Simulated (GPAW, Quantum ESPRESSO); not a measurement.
# Near-edge structure at the N K edge of BN (P6_3/mmc), part 3 of 5

Do two independent programs agree on the N K edge of BN (P6_3/mmc)? The same cell and functional are run with XSpectra and with GPAW.

Quantum ESPRESSO 7.5 and GPAW 26.7.0; core-hole supercells, plane-wave PAW LDA.

So far. Step 2 (Ground state of the crystal (Quantum ESPRESSO)): The mesh shows a gap of 4.10 eV, so the hole is first treated in a charged cell, without the excited electron. Step 3 (Spectrum without a core hole, N atom 1 (Quantum …): Main maxima below 24 eV (height): 3.2 eV (0.81), 5.0 eV (0.80), 8.6 eV (1.53), 10.9 eV (0.88), 13.6 eV (1.21) and 16.3 eV (2.15).

The database entry behind the starting cell differs from later determinations by our own check (about 0.3 % short, minor phase), so it need not match the best structure at ambient conditions.

## (8) Spectrum with FCH, N atom 1 (Quantum ESPRESSO)

Level of this step: X-ray absorption near-edge structure, plane-wave PAW LDA, one-electron final states by a Lanczos continued fraction (Quantum ESPRESSO).

The Lanczos recursion gives the spectrum without computing empty bands; each polarisation needs a run of its own on the full k mesh. xe0 is set between filled and empty states, and states below it are cut. The file of filecore holds the core orbital, taken from the hole-free data set.

xspectra.in reads:

```
&input_xspectra
   calculation='xanes_dipole', edge='K'
   prefix='x', outdir='tmp', xiabs=1, xe0=6.6543
   xonly_plot=.false., x_save_file='xanes.sav'
   xniter=3000, xcheck_conv=20, xerror=0.005
   xcoordcrys=.false., xepsilon(1)=1, xepsilon(2)=0, xepsilon(3)=0
/
&plot
   xnepoint=413, xemin=-10, xemax=45, terminator=.true., cut_occ_states=.true.
   xgamma=0.4
/
&pseudos
   filecore='../N.wfc'
/
&cut_occ
   cut_desmooth=0.1, cut_stepl=0.05, cut_stepu=0.05, cut_ierror=1e-5
/
5 5 4 0 0 0
```

xspectra_1.in, as its differences from xspectra.in of step 8:

```diff
@@ -5,3 +5,3 @@
    xniter=3000, xcheck_conv=20, xerror=0.005
-   xcoordcrys=.false., xepsilon(1)=1, xepsilon(2)=0, xepsilon(3)=0
+   xcoordcrys=.false., xepsilon(1)=0, xepsilon(2)=0, xepsilon(3)=1
 /
```

Launch:

```bash
OMP_NUM_THREADS=1 mpirun --oversubscribe --bind-to none -np 4 xspectra.x -nk 4 -in xspectra.in > xspectra.out
```

The program printed:

```text
     [... banner and references ...]
Reading input_file

     calculation: xanes_dipole

     xepsilon  [cartesian coordinates]:   1.000000   0.000000   0.000000

     xonly_plot: FALSE
        => complete calculation: Lanczos + spectrum plot

     filecore (core-wavefunction file): ../N.wfc

     main plot parameters:
        cut_occ_states: TRUE
        gamma_mode:  constant
        -> using xgamma [eV]:  0.40
        xemin [eV]: -10.00
        xemax [eV]:  45.00
        xnepoint:  413
        xe0 [eV]:   6.654300 (energy zero read in input file)

     WARNING: variable ef_r is obsolete

                      Reading SCF save directory: x.save

     tmp/x.save/

     Exchange-correlation= PZ
                           (   1   1   0   0   0   0   0)

     G-vector sticks info

     negative rho (up, down):  9.383E-03 0.000E+00

                           Getting the Fermi energy

     From SCF save directory:
        ehomo [eV]:    5.2755 (highest occupied level)
        elumo [eV]:    8.0331 (lowest occupied level)
        ef    [eV]:    5.2755

     -> ef (in eV) will be written in x_save_file

                           Energy zero of the spectrum

     -> ef will NOT be used as energy zero of the spectrum
       (because xe0 read in input file)

     G-vector sticks info

     bravais-lattice index     =            0
     lattice parameter (alat)  =       9.4420  a.u.
     unit-cell volume          =     968.1492 (a.u.)^3
     number of atoms/cell      =           16
     number of atomic types    =            3
     number of electrons       =        64.00
     number of Kohn-Sham states=           36
     kinetic-energy cutoff     =      46.0000  Ry
     charge density cutoff     =     370.0000  Ry
     Exchange-correlation= PZ
                           (   1   1   0   0   0   0   0)

     celldm(1)=   9.441979  celldm(2)=   0.000000  celldm(3)=   0.000000
     celldm(4)=   0.000000  celldm(5)=   0.000000  celldm(6)=   0.000000

     crystal axes: (cart. coord. in units of alat)
               a(1) = (   1.000000   0.000000   0.000000 )
               a(2) = (  -0.500000   0.866025   0.000000 )
               a(3) = (   0.000000   0.000000   1.328075 )

     reciprocal axes: (cart. coord. in units 2 pi/alat)
               b(1) = (  1.000000  0.577350 -0.000000 )
               b(2) = (  0.000000  1.154701  0.000000 )
               b(3) = (  0.000000 -0.000000  0.752970 )

     ../pp/N.lda-n-kjpaw-1sch.UPF
     Pseudo is Projector augmented-wave + core cor, Zval =  6.0
     Shape of augmentation charge: PSQ
     Using radial grid of 1085 points,  4 beta functions with:
                l(1) =   0
                l(2) =   0
                l(3) =   1
                l(4) =   1
     Q(r) pseudized with 0 coefficients

     ../pp/N.lda-n-kjpaw.UPF
     Pseudo is Projector augmented-wave + core cor, Zval =  5.0
     Shape of augmentation charge: PSQ
     Using radial grid of 1085 points,  4 beta functions with:
                l(1) =   0
[...]
Q(r) pseudized with 0 coefficients

     ../pp/B.lda-n-kjpaw.UPF
     Pseudo is Projector augmented-wave + core cor, Zval =  3.0
     Shape of augmentation charge: PSQ
     Using radial grid of 1059 points,  4 beta functions with:
[...]
l(2) =   0
                l(3) =   1
                l(4) =   1
     Q(r) pseudized with 0 coefficients

     atomic species   valence    mass     pseudopotential
     N0                6.00     1.00000     N ( 1.00)
     N                 5.00     1.00000     N ( 1.00)
     B                 3.00     1.00000     B ( 1.00)

     12 Sym. Ops. (no inversion) found

   Cartesian axes

     site n.     atom                  positions (alat units)
         1        N0     tau(   1) = (   0.2500000   0.1443376   0.3320187  )
         2        N      tau(   2) = (  -0.0000000   0.5773503   0.3320187  )
         3        N      tau(   3) = (   0.7500000   0.1443376   0.3320187  )
[...]
13        B      tau(  13) = (   0.0000000   0.2886751   0.3320187  )
        14        B      tau(  14) = (  -0.2500000   0.7216878   0.3320187  )
        15        B      tau(  15) = (   0.5000000   0.2886751   0.3320187  )
        16        B      tau(  16) = (   0.2500000   0.7216878   0.3320187  )

     number of k points=   100

     Number of k-points >= 100: set verbosity='high' to print them.

     Dense  grid:   116255 G-vectors     FFT dimensions: (  60,  60,  80)

     Smooth grid:    40849 G-vectors     FFT dimensions: (  48,  48,  60)

     The potential is recalculated from file :
     tmp/x.save/charge-density

     negative rho (up, down):  9.383E-03 0.000E+00
     Starting wfcs are   64 atomic wfcs
     Checking if some PAW data can be deallocated...

               Reading core wavefunction file for the absorbing atom

     ../N.wfc successfully read

                              Attributing the PAW radii
                     for the absorbing atom [units: Bohr radius]

        PAW proj 1: r_paw(l= 0)= 1.95  (1.5*r_cut)
        PAW proj 2: r_paw(l= 0)= 1.95  (1.5*r_cut)
        PAW proj 3: r_paw(l= 1)= 2.03  (1.5*r_cut)
        PAW proj 4: r_paw(l= 1)= 2.03  (1.5*r_cut)

        NB: The calculation will not necessary use all these r_paw values.
            - For a edge in the electric-dipole approximation,
              only the r_paw(l=1) values are used.
            - For a K edge in the electric-quadrupole approximation,
              only the r_paw(l=2) values are used.

            - For a L2 or L3 edge in the electric-quadrupole approximation,

              all projectors (s, p and d) are used.

                          Starting XANES calculation
                     in the electric dipole approximation

     Method of calculation based on the Lanczos recursion algorithm
        - STEP 1: Construction of a kpoint-dependent Lanczos basis,
          in which the Hamiltonian is tridiagonal (each 'iter'
          corresponds to the calculation of one more Lanczos vector)
        - STEP 2: Calculation of the cross-section as a continued fraction
          averaged over the k-points.

     ... Begin STEP 1 ...

        Radial transition matrix element(s) used in the calculation of the
        initial vector of the Lanczos basis (|tilde{phi}_abs> normalized)
        | For PAW proj. (l=1) #1: radial matrix element =   0.185967535
        | For PAW proj. (l=1) #2: radial matrix element =   0.225510362

NB: the    25 k-point are not all listed below because npool=  4
        |-------------------------------------------------------------
        ! k-point #     1:  ( 0.0000,  0.0000,  0.0000),  0.0200,   1
        |-------------------------------------------------------------
 okvan= T
        |   Norm of the initial Lanczos vector: 0.14955562E+00
        |   Estimated error at iter     20:   1.00479879
        |   Estimated error at iter     40:   0.61209942
        |   Estimated error at iter     60:   0.26544009
        |   Estimated error at iter     80:   0.11164801
        |   Estimated error at iter    100:   0.03649660
[...]
!   => CONVERGED at iter    200 with error=  0.00388678
        |-------------------------------------------------------------
        ! k-point #     2:  ( 0.0000,  0.0000,  0.1882),  0.0200,   1
        |-------------------------------------------------------------
 okvan= T
        |   Norm of the initial Lanczos vector: 0.14955560E+00
[...]
!   => CONVERGED at iter    240 with error=  0.00441750
        |-------------------------------------------------------------
     [... 22 further k-points ...]
        ! k-point #    25:  ( 0.2000,  0.3464,  0.0000),  0.0200,   1
        |-------------------------------------------------------------
 okvan= T
        |   Norm of the initial Lanczos vector: 0.14955558E+00
[...]
|   Estimated error at iter    240:   0.01997517
        |   Estimated error at iter    260:   0.02034307
        |   Estimated error at iter    280:   0.01458444
        !   => CONVERGED at iter    300 with error=  0.00464955

     Results of STEP 1 successfully written in x_save_file
     x_save_file name:
     ->  xanes.sav
     x_save_file version:  2

     ... End STEP 1 ...

     ... Begin STEP 2 ...

     The spectrum is calculated using the following parameters:
        xe0 [eV]:    6.6543
        the occupied states are elimintate from the spectrum
        xemin [eV]: -10.00
        xemax [eV]:  45.00
        xnepoint:  413
        constant broadening parameter [eV]:    0.400
        Core level energy [eV]:  -409.9
         (from electron binding energy of neutral atoms in X-ray data booklet)

     Cross-section successfully written in xanes.dat

     ... End STEP 2 ...

                                END JOB XSpectra
```

Wall time 1.7 min (4 MPI ranks of Intel Xeon Platinum 8488C (Sapphire Rapids), shared host); peak memory 0.12 GiB.

The N K spectrum, N atom 1, full core hole (charged cell) (energy from the lowest empty level; intensity scaled to a mean of 1 over the first 20 eV; the points at xe0, where the cut of filled states can leave a spike, are interpolated; polarised curves are means over the symmetry-equivalent atoms):

```csv
E (eV),isotropic,ε ⊥ c,ε ∥ c
-2.0,0.05,0.03,0.10
-1.5,0.07,0.03,0.16
-1.0,0.10,0.04,0.24
-0.5,0.18,0.04,0.46
0.0,0.42,0.05,1.18
0.5,0.66,0.06,1.88
1.0,0.69,0.07,1.94
1.5,0.85,0.10,2.34
2.0,0.71,0.14,1.85
2.5,0.58,0.21,1.34
3.0,0.56,0.29,1.12
3.5,0.59,0.40,0.95
4.0,0.71,0.56,1.00
4.5,0.84,0.84,0.85
5.0,1.18,1.23,1.07
5.5,1.48,1.77,0.91
6.0,1.69,2.29,0.49
6.5,2.05,2.91,0.31
7.0,2.08,2.93,0.37
7.5,1.87,2.55,0.53
8.0,1.74,2.30,0.61
8.5,1.47,1.98,0.46
9.0,1.34,1.83,0.37
9.5,1.07,1.40,0.39
10.0,0.86,1.12,0.33
10.5,0.77,1.01,0.28
11.0,0.78,1.04,0.25
11.5,0.95,1.31,0.23
12.0,0.96,1.35,0.18
12.5,0.93,1.31,0.17
13.0,1.00,1.42,0.16
13.5,1.19,1.69,0.21
14.0,1.74,2.44,0.34
14.5,1.49,1.95,0.59
15.0,1.16,1.40,0.68
15.5,1.02,1.22,0.63
16.0,0.74,0.75,0.72
16.5,0.60,0.51,0.78
17.0,0.46,0.37,0.62
17.5,0.49,0.35,0.78
18.0,0.55,0.29,1.06
18.5,0.64,0.30,1.34
19.0,0.55,0.30,1.04
19.5,0.51,0.32,0.89
20.0,0.46,0.39,0.60
20.5,0.41,0.41,0.42
21.0,0.46,0.50,0.37
21.5,0.47,0.55,0.30
22.0,0.44,0.51,0.31
22.5,0.37,0.42,0.27
23.0,0.26,0.27,0.22
23.5,0.20,0.20,0.22
24.0,0.20,0.19,0.23
24.5,0.24,0.25,0.23
25.0,0.33,0.37,0.26
25.5,0.36,0.36,0.37
26.0,0.32,0.23,0.50
26.5,0.30,0.19,0.52
27.0,0.32,0.20,0.57
27.5,0.36,0.19,0.70
28.0,0.37,0.16,0.80
28.5,0.34,0.14,0.75
29.0,0.36,0.14,0.80
29.5,0.41,0.16,0.92
30.0,0.39,0.17,0.83
30.5,0.34,0.17,0.67
31.0,0.41,0.22,0.79
31.5,0.36,0.25,0.58
32.0,0.33,0.28,0.45
```

Main maxima below 24 eV (height): 1.7 eV (0.86), 6.8 eV (2.10), 12.2 eV (0.98), 14.1 eV (1.75), 18.5 eV (0.64) and 21.3 eV (0.47). A K edge sees empty p states; at this planar three-fold site the curve for the electric vector normal to the plane peaks at 1.6 eV, where it is mainly π* that absorbs: that direction carries over 70 % of the weight there.

The hole costs E(hole) − E(ground) = 395.07 eV, and the lowest empty level of the hole cell lies at 8.03 eV, which puts the zero at 403.10 eV. One term is added: -7.76 eV, since the hole is spin-paired here and a spin-polarised one costs that much less in the free atom (computed apart). The photon energy is then 395.34 eV. The functional and the charged cell's background leave an error in such absolute values: in the free atom LDA prices this hole 3.5 eV below PBE (computed apart), and PBE is itself good to a few eV.

## (9) Another broadening

The final state's lifetime shortens with energy, so measured features broaden above the edge; the saved Lanczos coefficients are redrawn with a width that grows.

xspectra_plot.in reads:

```
&input_xspectra
   calculation='xanes_dipole', edge='K'
   prefix='x', outdir='tmp', xiabs=1, xe0=6.6543
   xonly_plot=.true., x_save_file='xanes.sav'
   xniter=3000, xcheck_conv=20, xerror=0.005
   xcoordcrys=.false., xepsilon(1)=1, xepsilon(2)=0, xepsilon(3)=0
/
&plot
   xnepoint=413, xemin=-10, xemax=45, terminator=.true., cut_occ_states=.true.
   gamma_mode='variable', gamma_energy(1)=4, gamma_energy(2)=25, gamma_value(1)=0.3, gamma_value(2)=2.5
/
&pseudos
   filecore='../N.wfc'
/
&cut_occ
   cut_desmooth=0.1, cut_stepl=0.05, cut_stepu=0.05, cut_ierror=1e-5
/
5 5 4 0 0 0
```

Launch:

```bash
OMP_NUM_THREADS=1 xspectra.x -in xspectra_plot.in > xspectra_plot.out
```

The program printed:

```text
     [... banner and references ...]
Reading input_file
     -------------------------------------------------------------------------

     calculation: xanes_dipole

     xonly_plot: TRUE
        => only the spectrum plot

     main plot parameters:
        cut_occ_states: TRUE
        gamma_mode:  variable
        -> first, constant up to point ( 4.00, 0.30) [eV]
        -> then, linear up to point (25.00, 2.50) [eV]
        -> finally, constant up to xemax
        xemin [eV]: -10.00
        xemax [eV]:  45.00
        xnepoint:  413
[...]
xemin [eV]: -10.00
        xemax [eV]:  45.00
        xnepoint:  413
        energy-dependent broadening parameter:
         -> first, constant up to point ( 4.00, 0.30) [eV]
         -> then, linear up to point (25.00, 2.50) [eV]
         -> finally, constant up to xemax
        Core level energy [eV]:  -409.9
         (from electron binding energy of neutral atoms in X-ray data booklet)

     Cross-section successfully written in xanes.dat

     -------------------------------------------------------------------------
                                END JOB XSpectra
     -------------------------------------------------------------------------
[key lines of the parts left out:]
Fermi level [eV]:   5.2755
```

Run time: 3.3 s. Hardware: 1 MPI rank; peak memory 0.04 GiB.

With a Lorentzian half width 0.3 eV up to 4 eV, rising linearly to 2.5 eV at 25 eV (counted from xe0, 1.4 eV below the zero used here), the maxima are 0.5 eV (0.74), 1.7 eV (0.97), 2.8 eV (0.62), 6.8 eV (1.90) and 14.0 eV (1.14).

## (10) Supercell with XCH, N atom 1 (Quantum ESPRESSO)

The holes are 5.0 Å apart. The excited electron is kept in the cell, where it fills the lowest empty states and screens the hole.

Changed against the first core-hole run: core hole to XCH.

scf.in reads:

```
&control
   calculation='scf', prefix='x', pseudo_dir='../pp', outdir='tmp', tprnfor=.true.
/
&system
   ibrav=0, nat=16, ntyp=3, nbnd=40
   ecutwfc=46, ecutrho=370
   occupations='smearing', smearing='gaussian', degauss=0.003
/
&electrons
   conv_thr=1.6e-07, electron_maxstep=120
   mixing_beta=0.5
/
ATOMIC_SPECIES
N0 1.0 N.lda-n-kjpaw-1sch.UPF
N 1.0 N.lda-n-kjpaw.UPF
B 1.0 B.lda-n-kjpaw.UPF
CELL_PARAMETERS angstrom
  4.99648000 0.00000000 0.00000000
  -2.49824000 4.32707861 0.00000000
  0.00000000 0.00000000 6.63570000
ATOMIC_POSITIONS crystal
N0   0.33333333 0.16666667 0.25000000
N    0.33333333 0.66666667 0.25000000
N    0.83333333 0.16666667 0.25000000
N    0.83333333 0.66666667 0.25000000
N    0.16666667 0.33333333 0.75000000
N    0.16666667 0.83333333 0.75000000
N    0.66666667 0.33333333 0.75000000
N    0.66666667 0.83333333 0.75000000
B    0.33333333 0.16666667 0.75000000
B    0.33333333 0.66666667 0.75000000
B    0.83333333 0.16666667 0.75000000
B    0.83333333 0.66666667 0.75000000
B    0.16666667 0.33333333 0.25000000
B    0.16666667 0.83333333 0.25000000
B    0.66666667 0.33333333 0.25000000
B    0.66666667 0.83333333 0.25000000
K_POINTS automatic
4 4 3 0 0 0
```

Launch:

```bash
OMP_NUM_THREADS=1 mpirun --oversubscribe --bind-to none -np 4 pw.x -nk 4 -in scf.in > scf.out
```

The program printed:

```text
     [... banner and references ...]
[banner, memory and clock lines left out]
using ibrav=0 with symmetry is DISCOURAGED, use correct ibrav instead

     G-vector sticks info

     bravais-lattice index     =            0
     lattice parameter (alat)  =       9.4420  a.u.
     unit-cell volume          =     968.1492 (a.u.)^3
     number of atoms/cell      =           16
     number of atomic types    =            3
     number of electrons       =        65.00
     number of Kohn-Sham states=           40
     kinetic-energy cutoff     =      46.0000  Ry
     charge density cutoff     =     370.0000  Ry
     scf convergence threshold =      1.6E-07
     mixing beta               =       0.5000
     number of iterations used =            8  plain     mixing
     Exchange-correlation= SLA  PZ   NOGX NOGC
                           (   1   1   0   0   0   0   0)

     celldm(1)=   9.441979  celldm(2)=   0.000000  celldm(3)=   0.000000
     celldm(4)=   0.000000  celldm(5)=   0.000000  celldm(6)=   0.000000

     crystal axes: (cart. coord. in units of alat)
               a(1) = (   1.000000   0.000000   0.000000 )
               a(2) = (  -0.500000   0.866025   0.000000 )
               a(3) = (   0.000000   0.000000   1.328075 )

     reciprocal axes: (cart. coord. in units 2 pi/alat)
               b(1) = (  1.000000  0.577350 -0.000000 )
               b(2) = (  0.000000  1.154701  0.000000 )
               b(3) = (  0.000000 -0.000000  0.752970 )

     ../pp/N.lda-n-kjpaw-1sch.UPF
     Pseudo is Projector augmented-wave + core cor, Zval =  6.0
     Shape of augmentation charge: PSQ
     Using radial grid of 1085 points,  4 beta functions with:
[...]
Davidson diagonalization with overlap
     ethr =  3.57E-10,  avg # of iterations =  4.2

     negative rho (up, down):  3.382E-03 0.000E+00

     End of self-consistent calculation

          k = 0.0000 0.0000 0.0000 (  5109 PWs)   bands (ev):

   -15.5593 -12.7029 -11.9364 -10.0778 -10.0778  -9.5649  -9.5649  -9.5364
    -6.4435  -6.4435  -4.4498  -4.0758  -4.0563  -4.0563  -2.7394  -1.4047
    -1.4047  -0.4583  -0.0322   0.6605   0.6661   0.6661   1.2282   2.2875
     2.2875   3.0256   3.0256   3.5008   3.5008   3.8363   4.1563   4.1563
     8.4534   8.4534   8.7287   9.2723   9.8013  10.0684  10.0684  12.9584

     [... bands of 7 further k-points ...]

     the Fermi energy is     8.9132 ev

!    total energy              =    -315.75826297 Ry
     total all-electron energy =     -1236.109411 Ry
     estimated scf accuracy    <       0.00000004 Ry
     smearing contrib. (-TS)   =      -0.00038206 Ry
     internal energy E=F+TS    =    -315.75788091 Ry

     The total energy is F=E-TS. E is the sum of the following terms:
     one-electron contribution =     -69.76953496 Ry
     hartree contribution      =      70.09241424 Ry
     xc contribution           =     -71.56891993 Ry
     ewald contribution        =    -152.69527185 Ry
     one-center paw contrib.   =     -91.81656840 Ry

     convergence has been achieved in  12 iterations

     negative rho (up, down):  3.382E-03 0.000E+00

     Forces acting on atoms (cartesian axes, Ry/au):

     atom    1 type  1   force =     0.00000000    0.00000000    0.00000000
     atom    2 type  2   force =     0.00721378    0.00416488    0.00000000
     atom    3 type  2   force =    -0.00000000   -0.00832976    0.00000000
[...]
atom   15 type  3   force =     0.06917488    0.03993814    0.00000000
     atom   16 type  3   force =     0.00000000    0.00000000    0.00000000

     Total force =     0.139170     Total SCF correction =     0.000117

     XML data file, charge density, pseudopotentials, collected wavefunctions
```

Elapsed: 13 s, on 4 MPI ranks; peak memory 0.14 GiB.

Energy with the hole: -16818.125 eV, cores included.

## (11) Excitation energy, N atom 1 (Quantum ESPRESSO)

With the excited electron kept in the cell the system stays neutral, and the energy difference is an excitation energy by itself. In a small cell that electron takes up a good share of the lowest empty band, or all of one, which shifts the value from the true onset.

The total-energy difference is 403.55 eV. With the free-atom term of -7.76 eV for this edge, the photon energy is 395.79 eV.

[end of part 3 of 5]

[Banner, clock and machine lines of the logs are left out without a mark of their own.]

[Logs are printed without paths, hosts, clocks, repeated set-up lines and the standing remarks that a program may print on its own settings, such as how far it seeks lower states.]

[Hosts, paths, dates, database ids (printed as entryN), source tags and the programs' standing remarks are cut or masked in the printed files.]

[Lists of maxima count a maximum above −3 eV only where it reaches 4 % of the highest in the window and stands out from its surroundings by 2 % of it (1.5 % where it reaches 55 %); shoulders and weaker maxima are passed over, and of the rest the first, up to two pre-edge ones and the few strongest are named.]
